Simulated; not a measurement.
Molecular dynamics on a 2×2×2 supercell (16 atoms) of LuAs (rocksalt), relaxed with r2SCAN. Forces come from PBE: a Nosé-Hoover thermostat at fixed volume, 300 K, steps of 2 fs. Spin polarisation is off, nuclei are classical, and the run is far too short for thermal averages.

```yaml
crystal:
  lattice:
    - [0.0, 5.67857006, 5.67857006]
    - [5.67857006, 0.0, 5.67857006]
    - [5.67857006, 5.67857006, 0.0]
  atoms:
    - { symbol: Lu, position: [0.0, 0.0, 0.0] }
    - { symbol: As, position: [0.25, 0.25, 0.25] }
    - { symbol: Lu, position: [0.0, 0.0, 0.5] }
    - { symbol: As, position: [0.25, 0.25, 0.75] }
    - { symbol: Lu, position: [0.0, 0.5, 0.0] }
    - { symbol: As, position: [0.25, 0.75, 0.25] }
    - { symbol: Lu, position: [0.0, 0.5, 0.5] }
    - { symbol: As, position: [0.25, 0.75, 0.75] }
    - { symbol: Lu, position: [0.5, 0.0, 0.0] }
    - { symbol: As, position: [0.75, 0.25, 0.25] }
    - { symbol: Lu, position: [0.5, 0.0, 0.5] }
    - { symbol: As, position: [0.75, 0.25, 0.75] }
    - { symbol: Lu, position: [0.5, 0.5, 0.0] }
    - { symbol: As, position: [0.75, 0.75, 0.25] }
    - { symbol: Lu, position: [0.5, 0.5, 0.5] }
    - { symbol: As, position: [0.75, 0.75, 0.75] }
kpoints:
  mp_grid: { grid: [2, 2, 2] }
hamiltonian:
  xc: pbe
scf:
  occupations: { method: fermi_dirac, width: 0.026 }
md:
  ensemble: nvt_nose_hoover
  temperature: 300
  timestep: 2.0
  n_steps: 20
  initial_velocities: maxwell_boltzmann
  seed: 1168
```

Command: `dft run input.yaml --threads 4 --pin off --max-ram 3686MiB --backend cpu --events-out ev --progress --plain --runs-dir out`. It took 4.8 min on 4 threads of Intel(R) Xeon(R) Processor @ 2.50GHz (Skylake/Cascade Lake), with other jobs on the host, load about 0.9 per core; peak host memory 2 GiB.

```csv
step,t (fs),T (K),free energy F from step 0 (meV/atom),kinetic energy (meV/atom),largest force (eV/Å)
0,0,300,0.0,36.4,0.00
1,2,299,0.1,36.3,0.07
2,4,297,0.4,36.0,0.15
3,6,293,0.8,35.5,0.22
4,8,288,1.5,34.9,0.29
5,10,281,2.3,34.1,0.36
6,12,274,3.2,33.1,0.43
7,14,265,4.3,32.1,0.50
8,16,255,5.5,30.9,0.56
9,18,244,6.8,29.6,0.62
10,20,233,8.2,28.2,0.68
11,22,221,9.7,26.7,0.74
12,24,208,11.2,25.2,0.79
13,26,196,12.8,23.7,0.84
14,28,183,14.4,22.2,0.88
15,30,170,15.9,20.6,0.92
16,32,158,17.5,19.2,0.95
17,34,146,18.9,17.7,0.98
18,36,135,20.4,16.3,1.01
19,38,124,21.7,15.0,1.03
20,40,114,23.0,13.8,1.05
```

The temperature goes from 300 K to 114 K in 40 fs. The thermostat hasn't had time to restore it. The atoms start on their lattice sites with kinetic energy alone, so much of it first passes into potential energy. By the last step the atoms have moved 0.08 Å in the root mean square, the drift of the whole cell taken out, 0.13 Å at most.

Positions (Å) and forces (eV/Å) at step 20:
```
Lu  -0.053   0.022  -0.023     0.344  -0.154   0.251
As   2.761   2.880   2.934     0.622  -0.310  -0.782
Lu   2.825   2.919   0.013     0.332  -0.589  -0.110
As   5.628   5.682   2.831     0.364  -0.368   0.067
Lu   2.855   0.079   2.827    -0.097  -0.261  -0.088
As   5.726   2.849   5.666    -0.200  -0.028   0.007
Lu   5.716   2.797   2.851    -0.106   0.153  -0.246
As   8.457   5.693   5.731     0.318  -0.067  -0.383
Lu  -0.012   2.743   2.815    -0.251   0.497   0.299
As   2.819   5.665   5.670     0.088   0.216   0.138
Lu   2.829   5.624   2.842     0.044   0.656   0.315
As   5.676   8.572   5.681     0.024  -0.415   0.069
Lu   2.929   2.770   5.649    -0.561   0.664   0.561
As   5.729   5.596   8.561    -0.458   0.471  -0.390
Lu   5.670   5.691   5.685    -0.353   0.240   0.053
As   8.528   8.652   8.486    -0.109  -0.706   0.242
```
